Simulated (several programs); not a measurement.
**PAs (buckled honeycomb monolayer) from semi-empirical methods to plane-wave DFT**

PAs (buckled honeycomb monolayer), relaxed with r2SCAN in the unnamed code, was computed with several methods. In-plane lattice: a = 3.433 Å, b = 3.433 Å, γ = 120.0°; thickness between the outer nuclei 1.30 Å. P is surrounded by 3 As at 2.37 Å; As is surrounded by 3 P at 2.37 Å. These are computed values for a spin-unpolarised cell that may be hypothetical; none is a measurement.

```yaml
crystal:
  lattice:
    - [3.43350, 0.00000, 0.00000]
    - [-1.71675, 2.97350, 0.00000]
    - [0.00000, 0.00000, 26.28277]
  atoms:
    - { symbol: P, position: [0.33333, 0.66667, 0.32231] }
    - { symbol: As, position: [0.66667, 0.33333, 0.37173] }
```
Two periodic directions, a and b.

Gaps and times are for a single point on this cell. Times are rough, from shared hosts (Arm Neoverse V2). PM6 (MOPAC), PM7 (MOPAC), GFN1-xTB (tblite), GFN2-xTB (tblite) treat a cluster of cells at its zone centre, which samples few k points: where these miss a band edge, the gap comes out too large for that reason alone. Gaps from k meshes are read at a limited set of points (mesh, symmetry points, PBE's band edges), so each method's own least gap may be somewhat smaller. xTB and the PM methods were fitted mostly to molecules, and can miss a solid's gap by electronvolts. Minimal bases can be far off for gaps. Times of the plane-wave ladder aren't listed, since it ran on unlike processors and cards. GLLB-SC's gap includes the derivative discontinuity. d marks a direct gap, i an indirect one (no mark: not told apart), a dash a value that wasn't computed or didn't pass its checks.

```json
{"method": "GFN1-xTB (tblite)", "kind": "tight binding", "gap (eV)": "1.77", "atoms computed": "cluster", "processor time": "–"}
{"method": "GFN2-xTB (tblite)", "kind": "tight binding", "gap (eV)": "2.08", "atoms computed": "cluster", "processor time": "–"}
{"method": "PM6 (MOPAC)", "kind": "semi-empirical", "gap (eV)": "6.63", "atoms computed": "cluster", "processor time": "–"}
{"method": "PM7 (MOPAC)", "kind": "semi-empirical", "gap (eV)": "4.36", "atoms computed": "cluster", "processor time": "–"}
{"method": "light PBE (260 eV and a coarse mesh)", "kind": "light plane-wave", "gap (eV)": "1.91 i", "atoms computed": "2", "processor time": "2.4 s"}
{"method": "PBE/single zeta (GPAW)", "kind": "small basis", "gap (eV)": "1.98 i", "atoms computed": "2", "processor time": "–"}
{"method": "PBE", "kind": "semilocal", "gap (eV)": "1.90 i", "atoms computed": "2", "processor time": "–"}
{"method": "r2SCAN", "kind": "semilocal", "gap (eV)": "2.20 i", "atoms computed": "2", "processor time": "–"}
{"method": "GLLB-SC (GPAW)", "kind": "model potential", "gap (eV)": "2.94", "atoms computed": "2", "processor time": "–"}
{"method": "LDA", "kind": "semilocal", "gap (eV)": "1.80 i", "atoms computed": "2", "processor time": "–"}
{"method": "PBE+SOC", "kind": "semilocal", "gap (eV)": "1.81 i", "atoms computed": "2", "processor time": "–"}
{"method": "HSE06", "kind": "hybrid", "gap (eV)": "2.58 i", "atoms computed": "2", "processor time": "–"}
{"method": "PBE0", "kind": "hybrid", "gap (eV)": "3.26 i", "atoms computed": "2", "processor time": "–"}
```

Against HSE06 (2.58 eV) and with closed or daggered gaps left aside, the nearest gap at the points sampled is that of GLLB-SC (GPAW) (+0.36 eV) and the farthest that of PM6 (MOPAC) (+4.05 eV). HSE06 is only a yardstick of convenience, and nearness to it can be luck.

Only the rows marked +SOC include spin-orbit coupling.
